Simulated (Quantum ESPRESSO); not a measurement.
CuO:

```
Cu O
1.0
     2.55255    0.00000    0.00000
     0.00000    2.55255    0.00000
     0.00000    0.00000    2.55255
Cu O
1 1
Cartesian
  0.0000 0.0000 0.0000
  1.2763 1.2763 1.2763
```

Measurements of this composition are mostly on another form, of space group No. 15.

Base run:

* Program: Quantum ESPRESSO 7.5
* Functional: PBEsol
* Potentials or basis: SSSP 1.3 efficiency PBE
* Cutoff: 748 eV
* Density cutoff: 5987 eV
* k mesh: 10 × 10 × 10
* Occupations: fermi-dirac, width 0.05 eV
* Spin: no spin polarisation
* Hubbard terms: Cu d U = 6 eV

Its results: band gap on the k mesh none (metal or under the smearing width); pressure 15.2 GPa.

Task: The run is repeated on the same cell with these changes: hubbard terms from Cu d U = 6 eV to Cu d U = 1 eV. What comes out?

Result: Band gap on the k mesh none (metal or under the smearing width); pressure 10.2 GPa.

Caveats: the potentials were made for another functional, which shifts forces and pressure; an odd number of electrons without spin polarisation forces a metal; a magnetic or distorted state may lie lower; the run has no spin polarisation; U without spin polarisation on a metal has little footing.

Not every run made on this cell is shown here.

Timing: of two timed runs behind this (PBEsol+U single point; inputs of 2 atoms), the shorter needed 30 s of wall time and the longer 34 s, on one thread of AMD EPYC 7571. Launch command: `OMP_NUM_THREADS=1 pw.x -in pw.in > pw.out`. The hosts were shared with other jobs, which can slow a run.
